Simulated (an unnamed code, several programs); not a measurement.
Energy against volume for LaSc2P3, ordered on the rocksalt lattice (I4/mmm) with 6 atoms a cell, at fixed shape and fractional coordinates, computed by several methods (PBE and r2SCAN, where shown, with plane waves in the unnamed code); the cell shown is that of r2SCAN. With free coordinates or axes held, a curve is too stiff, and on another method's shape its minimum isn't the method's own volume. It is tetragonal, I4/mmm (No. 139); a = 4.004 Å, c = 16.632 Å in the conventional setting, 22.22 Å³ an atom. Sc is surrounded by 6 P at 2.59–2.83 Å; P is surrounded by 5 Sc at 2.59–2.83 Å and 1 La at 2.91 Å; P is surrounded by 2 Sc at 2.82 Å and 4 La at 2.83 Å; La is surrounded by 6 P at 2.83–2.91 Å. Values at 0 K without nuclear motion; spin polarisation is off, and the phase may be a hypothetical one. Energies count from each curve's lowest point; fits are third-order Birch-Murnaghan.

```cif
data_structure
_symmetry_space_group_name_H-M 'I4/mmm'
_symmetry_Int_Tables_number 139
_cell_length_a 4.0037
_cell_length_b 4.0037
_cell_length_c 16.6322
_cell_angle_alpha 90.000
_cell_angle_beta 90.000
_cell_angle_gamma 90.000
_cell_volume 266.61
loop_
_atom_site_label
_atom_site_type_symbol
_atom_site_symmetry_multiplicity
_atom_site_Wyckoff_symbol
_atom_site_fract_x
_atom_site_fract_y
_atom_site_fract_z
_atom_site_occupancy
Sc1 Sc 4 e 0.50000 0.50000 0.33058 1
P1 P 4 e 0.50000 0.50000 0.17483 1
P2 P 2 a 0.00000 0.00000 0.00000 1
La1 La 2 b 0.50000 0.50000 0.00000 1
```

r2SCAN, on the shape of its own relaxed cell:
```
V (Å³/atom)  E (meV/atom)
     20.885         23.85
     21.551          5.69
     22.218          0.00
     22.884          5.19
     23.551         19.83
```
V₀ = 22.22 Å³ an atom and B₀ = 87 GPa.

PBE, on the shape of its own relaxed cell:
```
V (Å³/atom)  E (meV/atom)
     20.759         22.68
     21.422          5.40
     22.084          0.00
     22.747          4.96
     23.409         18.87
```
V₀ = 22.08 Å³ an atom and B₀ = 83 GPa.

light PBE (260 eV and a coarse mesh), on the shape of the cell shown:
```csv
V (Å³/atom),E (meV/atom)
20.440,35.30
21.329,5.95
22.218,0.00
23.106,8.67
23.995,35.81
24.884,76.09
```
The points scatter about the fit by more than 0.3 meV an atom, since at so low a cutoff the number of plane waves jumps with the volume, so no fit is quoted.

Wall time of the runs with 6 atoms in the input, where recorded: PBE single point (11 runs), 1.2 to 9.6 s each; r2SCAN single point (5 runs), 20 to 22 s each. They ran on 2 threads of Arm Neoverse V2. Launch command: `dft run input.yaml --threads 2 --pin off --max-ram 3686MiB --backend cpu --events-out ev --progress --plain --runs-dir out`. Each time covers all that its run computed. The hosts were shared with other jobs. The unnamed code was a development build.
